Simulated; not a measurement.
Computed with DFT PBE, scalar-relativistic, plane waves, PAW. All cells share a 420 eV cutoff and Γ-centred k meshes spaced about 0.3 Å⁻¹ or finer (0.25 for metals, 2π included). No spin polarisation.

All energies are static (0 K, no zero-point motion).

Two forms of La2ZrO4 were relaxed alike.

A.

```xyz
14
Lattice="2.7930 -6.6032 0.0000 2.7930 6.6032 0.0000 0.0000 0.0000 5.9485" Properties=species:S:1:pos:R:3 pbc="T T T"
La    2.7930   -2.1045    0.0277
La    2.7930    4.4987    2.9466
La    2.7930   -4.4987    3.0020
La    2.7930    2.1045    5.9208
Zr    2.7930    0.0000    2.9743
Zr    0.0000    0.0000    0.0000
O     1.3965   -0.5012    4.4614
O     4.1895    0.5012    1.4871
O     1.3965    0.5012    1.4871
O     4.1895   -0.5012    4.4614
O     2.7930   -2.0864    2.4738
O     2.7930    4.5168    0.5005
O     2.7930   -4.5168    5.4480
O     2.7930    2.0864    3.4747
```

B.

```xyz
7
Lattice="-2.0774 2.0774 6.9789 2.0774 -2.0774 6.9789 2.0774 2.0774 -6.9789" Properties=species:S:1:pos:R:3 pbc="T T T"
La    0.0000    0.0000    4.6723
La    0.0000    0.0000    9.2855
Zr    0.0000    0.0000    0.0000
O     0.0000    2.0774    0.0000
O     2.0774    0.0000    0.0000
O     0.0000    2.0774    3.4894
O     2.0774    0.0000    3.4894
```

Question: Which form is favoured at zero pressure, and by what margin per atom?

Answer: B is lower, by 65 meV/atom. A has space group Cmce (No. 64), 15.7 Å³/atom and no gap on its mesh; B has space group I4/mmm (No. 139), 17.2 Å³/atom and a gap of 0.33 eV. Counting O atoms around La and Zr (those within 1.25 times the shortest such distance or 1.15 times the sum of covalent radii; a plus sign parts nearer from farther groups), A has La 6, Zr 6 and B has La 4+4, Zr 4. The lower one is the more open, so pressure narrows the difference. Both come from trial cells of a structure search.

Kohn–Sham gaps at this level usually fall short of measured ones. Trial moments fell under 0.15 μB along the way in Cmce; another start might hold them. Small gaps are read on the mesh alone, and bands can cross between its points. With atoms moved at random, B went lower on a coarse mesh, which no converged run confirmed. Other cells relaxed within their symmetry can be saddle points.

Wall times, where recorded: PBE single point (14 atoms), 1.9 min; PBE cell relaxation (2 runs, 7 to 14 atoms), 4.4 to 12 min each. They ran on one thread of Arm Neoverse V2. Launch command: `dft run input.yaml --threads 1 --pin off --max-ram 2560MiB --backend cpu --events-out ev --progress --plain --runs-dir out`. This isn't a like-for-like benchmark. The hosts were shared, so the times are rough. The program was a development build.
